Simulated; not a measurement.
# TiSi (CsCl type): the cost of one run

Computed with an electronic-structure code (DFT, PBE, PAW with the program's default frozen-core files, scalar-relativistic, unless a step's input says otherwise).

### Step 1. The system as given

Symmetry: Pm-3m, No. 221, cubic system. Conventional cell: a = 2.949 Å, b = 2.949 Å, c = 2.949 Å, α = 90.00°, β = 90.00°, γ = 90.00°. Ti (site symmetry m-3m) has 8 Si at 2.55 Å in its first shell of neighbours. Si (site symmetry m-3m) has 8 Ti at 2.55 Å in its first shell of neighbours.

As a file:

```cif
data_structure
_symmetry_space_group_name_H-M 'P 1'
_symmetry_Int_Tables_number 1
_cell_length_a 2.9490
_cell_length_b 2.9490
_cell_length_c 2.9490
_cell_angle_alpha 90.000
_cell_angle_beta 90.000
_cell_angle_gamma 90.000
_cell_volume 25.65
loop_
_atom_site_label
_atom_site_type_symbol
_atom_site_fract_x
_atom_site_fract_y
_atom_site_fract_z
_atom_site_occupancy
Ti1 Ti 0.00000 0.00000 0.00000 1
Si1 Si 0.50000 0.50000 0.50000 1
```

Whether this phase is the stable one at these pressures isn't tested.

Atoms are numbered in the order of the input: Ti1, Si2.

### Step 2. Cell relaxed at zero pressure, PAW

input.yaml

```yaml
crystal:
  lattice:
    - [2.9490149925, 0.0, 0.0]
    - [0.0, 2.9490149925, 0.0]
    - [0.0, 0.0, 2.9490149925]
  atoms:
    - { symbol: Ti, position: [0.0, 0.0, 0.0] }
    - { symbol: Si, position: [0.5, 0.5, 0.5] }
kpoints:
  mp_grid: { grid: [14, 14, 14] }
scf:
  occupations: { method: fermi_dirac, width: 0.05 }
hamiltonian:
  xc: pbe
  pseudopotentials: { kind: paw }
output:
  forces: true
  stress: true
relax:
  f_tol: 0.005
  max_steps: 40
  cell: {}
```

Run with:

```console
$ dft run input.yaml --threads 1 --pin off --max-ram 2048MiB --backend cpu --events-out ev --progress --plain --runs-dir out
```

What time and memory should one allow on 1 thread of Arm Neoverse V2, shared host?

About 13 s, with a peak of 0.34 GiB.
